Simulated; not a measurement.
Level of theory: DFT PBE, scalar-relativistic, plane waves, PAW, and for the lanthanide a 4f-in-core norm-conserving potential. All cells share a 690 eV cutoff and Γ-centred k meshes spaced at most about 0.3 Å⁻¹ (about 0.25 or finer for metals, 2π included). No spin polarisation.

These are static total energies at zero pressure.

Two relaxed structures of TmB2:

1.

```xyz
6
Lattice="4.1292 0.0000 0.0000 -2.0646 3.5760 0.0000 0.0000 0.0000 5.1921" Properties=species:S:1:pos:R:3 pbc="T T T"
Tm    2.0646    1.1920    3.8940
Tm    0.0000    2.3840    1.2980
B     2.0646    1.1920    1.2980
B     0.0000    2.3840    3.8940
B     0.0000    0.0000    0.0000
B     0.0000    0.0000    2.5960
```

2.

```xyz
3
Lattice="0.0000 2.8570 2.8570 2.8570 0.0000 2.8570 2.8570 2.8570 0.0000" Properties=species:S:1:pos:R:3 pbc="T T T"
Tm    0.0000    0.0000    0.0000
B     1.4285    1.4285    1.4285
B     4.2856    4.2856    4.2856
```

Question: Which is lower in energy, and by how much?

Answer: Cell 1 is lower, by 0.38 eV/atom. Cell 1 has the Ni2In type, space group P6_3/mmc (No. 194), 12.8 Å³/atom and no gap on its mesh; cell 2 has the fluorite type, space group Fm-3m (No. 225), 15.5 Å³/atom and no gap. Counting B atoms around Tm (those within 1.25 times the shortest such distance or 1.15 times the sum of covalent radii, 1.27 where that leaves under three), cell 1 has Tm 11 and cell 2 has Tm 8. The denser one is the lower, and pressure would at first widen the difference. Even the lower one lies +0.74 eV/atom against the reference forms of the elements (uncorrected), so neither is stable at this level. In cell 1, around Tm lie 3 B at 2.38 Å and 8 B at 2.60–2.71 Å; around B on a site of symmetry -6m2 lie 3 Tm at 2.38 Å, 2 Tm at 2.60 Å and 6 B at 2.71 Å; B on a site of symmetry -3m is surrounded by 8 B at 2.60–2.71 Å and 6 Tm at 2.71 Å. In cell 2, Tm has 8 B at 2.47 Å; B is surrounded by 4 Tm at 2.47 Å and 6 B at 2.86 Å. Both come from invented guesses. The lowest form computed isn't among them: it has the AlB2 type, space group P6/mmm (No. 191), 11.5 Å³/atom, is reached from a cell as deposited in COD and lies 1.39 eV/atom below the best shown.

Cells relaxed within their symmetry can be saddle points. Some structure types and database cells were kept out of the candidates from the start, so a known form may be missing.

The lanthanide is trivalent by construction, without f bands, f moments or other valences.
